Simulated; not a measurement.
The elements of this relaxed trial crystal are hidden behind letters.

```
lattice vectors (Å)
   5.4420    0.0000    0.0000
  -2.7210    4.7129    0.0000
   0.0000    0.0000    5.0608
fractional positions
X 0.0000 0.0000 0.0000
Z 0.3333 0.6667 0.0000
Z 0.6667 0.3333 0.0000
Z 0.5000 0.0000 0.5000
Z 0.5000 0.5000 0.5000
Z 0.0000 0.5000 0.5000
```

All numbers below come from DFT PBE, scalar-relativistic, plane waves, PAW. The final run on the 6-atom cell used 420 eV, a Γ-centred 12×12×8 mesh, 0.10 eV smearing and no spin polarisation.

- Space group: P6/mmm (No. 191)
- Conventional cell: a = 5.442 Å, c = 5.061 Å
- Volume per atom: 21.63 Å³
- Density: 5.68 g/cm³
- Formation energy: +0.44 eV/atom
- Gap on the 12×12×8 mesh of the 6-atom cell: 0 eV (a metal)

Energies are uncorrected and count from the elements' standard states at the same level.

**Question.** X is a p-block element of period 4 and Z is a p-block element of period 4. Which elements are they?

**Answer.** X = Ga, Z = As, so the formula is GaAs5, here in the CaCu5 type. Density times volume gives a mean mass of 5.68 × 21.63/1.6605 = 74.0 u per atom, and this set has 74.1 u. Ga is surrounded by 6 As at 3.14 Å and 12 As at 3.72 Å; As on a site of symmetry -6m2 has 9 As at 2.98–3.14 Å and 3 Ga at 3.14 Å; around As on a site of symmetry mmm lie 4 As at 2.72 Å and 4 As at 2.98 Å. Other sets within the hints have nearly the same mass, so mass alone doesn't settle it; this one was computed.

Symmetry constrained the relaxation, so the result can be a saddle point. Another cell of GaAs5 relaxed alike, in P6/mmm, lies 145 meV/atom lower, so this cell isn't the stable form at this level.

Wall times with 6 atoms in the input, where recorded: PBE single point, 4.2 s; PBE cell relaxation (3 runs), 2.7 to 3.1 min each. They ran on one thread of Intel Xeon Platinum 8259CL (Skylake/Cascade Lake). Launch command: `dft run input.yaml --threads 1 --pin off --max-ram 2560MiB --backend cpu --events-out ev --progress --plain --runs-dir out`. Each time covers all that its run computed. The hosts were shared, so the times are rough. The program was a development build.
